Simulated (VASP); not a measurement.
**Results of a VASP single-point calculation on GaAs (strained wurtzite)**

POSCAR

```
Ga As
 1.0000000000000000
     3.8346167280934380    0.0000000000288674    0.0000000000000000
    -1.9173083640717192    3.3208755002912489    0.0000000000000000
     0.0000000000000000    0.0000000000000000    6.6861423822999999
 Ga  As
   2   2
Cartesian
 -0.0000000000166668  2.2139170002037885  0.0308302248563942
  1.9173083640383854  1.1069585001163280  3.3739014160063934
 -0.0000000000166668  2.2139170002037885  2.4764731685061054
  1.9173083640383854  1.1069585001163280  5.8195443596561045
```

```
gap between bands v and c : 0.54 eV
least direct gap          : 0.54 eV
largest force             : 0.06 eV/Å
```

Band v is the last that the valence electrons fill when counted band by band, and c is the next. Levels in eV from the top of v:

| point | v−1 | v | c | c+1 |
| --- | --- | --- | --- | --- |
| Γ | 0.00 | 0.00 | 0.54 | 1.35 |
| M | -2.88 | -1.44 | 1.39 | 2.16 |
| K | -3.53 | -3.37 | 1.63 | 4.47 |
| A | -0.68 | -0.68 | 1.98 | 1.98 |
| L | -2.28 | -2.28 | 0.98 | 0.98 |
| H | -2.32 | -2.32 | 1.64 | 1.64 |

Problem. Which of these levels of theory gave these results?
A. HSE06
B. LDA
C. PBEsol
D. r²SCAN
E. PBE
F. PBE with spin–orbit coupling
G. PBE0

Solution. E.

The INCAR was:

```
ISMEAR = -1
LASPH = .TRUE.
LCHARG = .TRUE.
NBANDS = 26
LWAVE = .FALSE.
NSW = 0
GGA = PE
IBRION = -1
NELM = 120
LREAL = .FALSE.
LELF = .TRUE.
PREC = Accurate
EDIFF = 1E-7
ENCUT = 520
SIGMA = 0.02
ISIF = 2
```

Run time: the PBE single point behind this (4 atoms in its input) took 2.2 min of wall time on one MPI rank of Intel Xeon Platinum 8488C. Command: `mpirun -np 1 vasp_std`. The host was shared with other jobs.
